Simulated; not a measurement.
Level of theory: DFT PBE, scalar-relativistic, plane waves, PAW. All cells share a 420 eV cutoff and Γ-centred k meshes spaced about 0.3 Å⁻¹ or finer (0.25 for metals, 2π included). No spin polarisation.

Temperature and zero-point effects are left out.

Two relaxed structures of SiGe2:

A.

Space group I4_1/amd:1 (No. 141). a = 3.995 Å, b = 3.995 Å, c = 16.951 Å, α = 90.00°, β = 90.00°, γ = 90.00°
```csv
atom,site,symmetry,x,y,z
Si,4a,-4m2,0.0000,0.5000,0.2500
Ge,8e,2mm.,0.0000,0.0000,0.3317
```

B.

Space group Imma (No. 74). a = 3.994 Å, b = 11.992 Å, c = 5.655 Å, α = 90.00°, β = 90.00°, γ = 90.00°
| atom | site | symmetry | x | y | z |
| --- | --- | --- | --- | --- | --- |
| Si | 4e | mm2 | 0.5000 | 0.2500 | 0.6330 |
| Ge | 8h | m.. | 0.0000 | 0.4133 | 0.1208 |

Task: Which arrangement of the elements on these sites is preferred, and by what margin?

Result: B is lower, by 5 meV/atom. The two share one framework of sites and differ in which element sits where. A has Si and Ge ordered on diamond sites, space group I4_1/amd (No. 141), 22.5 Å³/atom and a gap of 0.51 eV on its mesh; B has Si and Ge ordered on diamond sites, space group Imma (No. 74), 22.6 Å³/atom and a gap of 0.41 eV. Counting Ge atoms around Si (those within 1.25 times the shortest such distance or 1.15 times the sum of covalent radii), A has Si 4 and B has Si 2. In A, Si has 4 Ge at 2.43 Å; Ge has 2 Si at 2.43 Å and 2 Ge at 2.48 Å. In B, around Si lie 2 Si at 2.40 Å and 2 Ge at 2.43 Å; around Ge lie 1 Si at 2.43 Å and 3 Ge at 2.47–2.49 Å. Both come from trial cells of a structure search.

Kohn–Sham gaps at this level usually fall short of measured ones. With atoms moved at random, B came back. A had no clear such test and can be a saddle point.

Of two of the runs behind this (PBE cell relaxation; inputs of 6 atoms), the shorter took 6.6 min of wall time and the longer 13 min, on one thread of Intel Xeon at 2.5 GHz (Skylake/Cascade Lake). Launch command: `dft run input.yaml --threads 1 --pin off --max-ram 2560MiB --backend cpu --events-out ev --progress --plain --runs-dir out`. The hosts were shared, and the program was a development build.
